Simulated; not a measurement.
# Defects and dopants in LaNi2P2

Calculated with a plane-wave PAW code (scalar-relativistic, PAW set soft_2), not measured. The host crystal, relaxed (Kohn–Sham gap 0.00 eV):

```cif
data_structure
_symmetry_space_group_name_H-M 'I4/mmm'
_symmetry_Int_Tables_number 139
_cell_length_a 4.0102
_cell_length_b 4.0102
_cell_length_c 9.6738
_cell_angle_alpha 90.000
_cell_angle_beta 90.000
_cell_angle_gamma 90.000
_cell_volume 155.57
loop_
_atom_site_label
_atom_site_type_symbol
_atom_site_symmetry_multiplicity
_atom_site_Wyckoff_symbol
_atom_site_fract_x
_atom_site_fract_y
_atom_site_fract_z
_atom_site_occupancy
La1 La 2 a 0.00000 0.00000 0.00000 1
Ni1 Ni 4 d 0.00000 0.50000 0.25000 1
P1 P 4 e 0.00000 0.00000 0.36831 1
```

Atoms are relaxed in small periodic supercells at the host's cell. Formation energies are those of the neutral defect, with atoms from and to the elements' standard states and no corrections; they are left out where an element with a U changes, an open 4f shell is known to end too high at times, atoms moved far or the cell holds a carrier in a band. Distances are those to the atoms of the nearest element, out to 1.25 times the shortest (mean and range); atoms of other elements can lie among them. They are left out where the atom moved off its site or the cell is too small to hold the shell. Moments under 0.05 μB aren't shown.

| defect | method | host atoms | formation energy (eV) | nearest element, host → defect (Å) | notes |
| --- | --- | --- | --- | --- | --- |
| La on a P site + P on a La site | PBE | 20 | – | 4 Ni: 2.31 → 2.58 | c d e |
| Li interstitial | PBE | 20 | – | – | a d e f |
| C interstitial | PBE | 20 | – | – | d e f |
| Hf on a La site | PBE | 20 | – | – | a b d |
| Pb on a P site | PBE | 20 | 2.51 | 4 Ni: 2.31 → 2.54 | a e |
| Ni vacancy | PBE | 20 | 0.81 | 4 P: 2.31 → 2.30 | a e |
| La vacancy | PBE | 20 | 3.99 | – | a e |

Notes: a, a metal with Cr, Mn, Fe, Co or Ni was run without spin, and may be magnetic; b, atoms kept the symmetry of the start, so a distorted state could lie lower; c, atoms moved by 0.8 Å or more, so the name tells the start and not the end, and no energy is given; d, most atoms moved far, the host may distort by itself; e, one start alone; f, one start site alone, and another structure may lie lower.

Among the PBE rows the formation energy rises in the order Ni vacancy (0.81), Pb on a P site (2.51), La vacancy (3.99).

Caveats: small cells.

Wall-clock times, where recorded: PBE single point (7 runs, 20 atoms), 0.83 to 1.8 s each; PBE cell relaxation (14 runs, 5 atoms), 3.5 to 28 s each; PBE relaxation (7 runs, 19 to 21 atoms), 12 s to 2.2 min each. They ran on 8 threads of various Arm Neoverse and Intel Xeon processors. Launch command: `dft run input.yaml --threads 8 --pin off --max-ram 14336MiB --backend cpu --events-out ev --progress --plain --runs-dir out`. This isn't a like-for-like benchmark. The machines were shared, and the program was a development build.
